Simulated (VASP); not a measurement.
# AgCl: relaxed cell and band gap

AgCl, Fm-3m (no. 225), 2 atoms in the cell. B3LYP; PAW potentials Ag, Cl (PBE set).

## Input

INCAR.step1:
```
SYSTEM = AgCl
ALGO = Normal
EDIFF = 1E-5
ENCUT = 550
GGA = PE
GGA_COMPAT = .False.
ISIF = 2
ISMEAR = 0
KPAR = 4
LASPH = .True.
LCHARG = .False.
LREAL = .False.
LWAVE = .True.
NELM = 150
PREC = Accurate
SIGMA = 0.02
```

INCAR.step2:
```
SYSTEM = AgCl
AEXX = 0.2
AGGAC = 0.81
AGGAX = 0.72
ALDAC = 0.19
ALGO = Normal
EDIFF = 1E-7
EDIFFG = -0.005
ENCUT = 550
GGA = B3
GGA_COMPAT = .False.
IBRION = 2
ISIF = 3
ISMEAR = 0
ISTART = 1
KPAR = 4
LASPH = .True.
LCHARG = .False.
LHFCALC = .True.
LREAL = .False.
LWAVE = .False.
NELM = 150
NSW = 60
PREC = Accurate
PRECFOCK = Normal
SIGMA = 0.02
```

INCAR.step3, as INCAR.step2 but for:
```
- ISTART = 1
- NSW = 60
+ NSW = 40
```

INCAR.step4, as INCAR.step3 but for:
```
- EDIFFG = -0.005
- IBRION = 2
- ISIF = 3
- NSW = 40
+ HFRCUT = -1
+ ISIF = 2
+ NBANDS = 16
```

KPOINTS:
```
k-points
0
Gamma
  6 6 6
```

KPOINTS_OPT:
```
path GXWKGLUWLK,UX
3
line-mode
reciprocal
 0.0000000000  0.0000000000  0.0000000000  G
 0.5000000000  0.0000000000  0.5000000000  X

 0.5000000000  0.0000000000  0.5000000000  X
 0.5000000000  0.2500000000  0.7500000000  W

 0.5000000000  0.2500000000  0.7500000000  W
 0.3750000000  0.3750000000  0.7500000000  K

 0.3750000000  0.3750000000  0.7500000000  K
 0.0000000000  0.0000000000  0.0000000000  G

 0.0000000000  0.0000000000  0.0000000000  G
 0.5000000000  0.5000000000  0.5000000000  L

 0.5000000000  0.5000000000  0.5000000000  L
 0.6250000000  0.2500000000  0.6250000000  U

 0.6250000000  0.2500000000  0.6250000000  U
 0.5000000000  0.2500000000  0.7500000000  W

 0.5000000000  0.2500000000  0.7500000000  W
 0.5000000000  0.5000000000  0.5000000000  L

 0.5000000000  0.5000000000  0.5000000000  L
 0.3750000000  0.3750000000  0.7500000000  K

 0.6250000000  0.2500000000  0.6250000000  U
 0.5000000000  0.0000000000  0.5000000000  X
```

POSCAR.step1:
```
AgCl
1.0
    0.0000000000      2.7350000000      2.7350000000
    2.7350000000      0.0000000000      2.7350000000
    2.7350000000      2.7350000000      0.0000000000
Ag Cl
1 1
Direct
    0.0000000000      0.0000000000      0.0000000000
    0.5000000000      0.5000000000      0.5000000000
```

Commands (each step's output is kept before the next begins):
```
cat potpaw_PBE.64/Ag/POTCAR potpaw_PBE.64/Cl/POTCAR > POTCAR
cp INCAR.step1 INCAR
cp POSCAR.step1 POSCAR
mpirun -np 4 vasp_std > vasp.out
cp INCAR.step2 INCAR
mpirun -np 4 vasp_std > vasp.out
cp CONTCAR POSCAR
rm WAVECAR CHG
cp INCAR.step3 INCAR
mpirun -np 4 vasp_std > vasp.out
cp CONTCAR POSCAR
rm WAVECAR CHG
cp INCAR.step4 INCAR
mpirun -np 4 vasp_std > vasp.out
```

## Result

- Volume (Å³/atom): 23.28
- Change from the starting volume (fraction): 0.138
- Gap, path and mesh (eV): 2.74

Cell before and after relaxation:

|  | a (Å) | b (Å) | c (Å) | α (°) | β (°) | γ (°) |
|---|---|---|---|---|---|---|
| start | 3.868 | 3.868 | 3.868 | 60.00 | 60.00 | 60.00 |
| relaxed | 4.038 | 4.038 | 4.038 | 60.00 | 60.00 | 60.00 |

VASP 6.6.1 took 4587 s on 4 cores (Intel Xeon Platinum 8259CL @ 2.50GHz (Skylake/Cascade Lake)), a shared host.
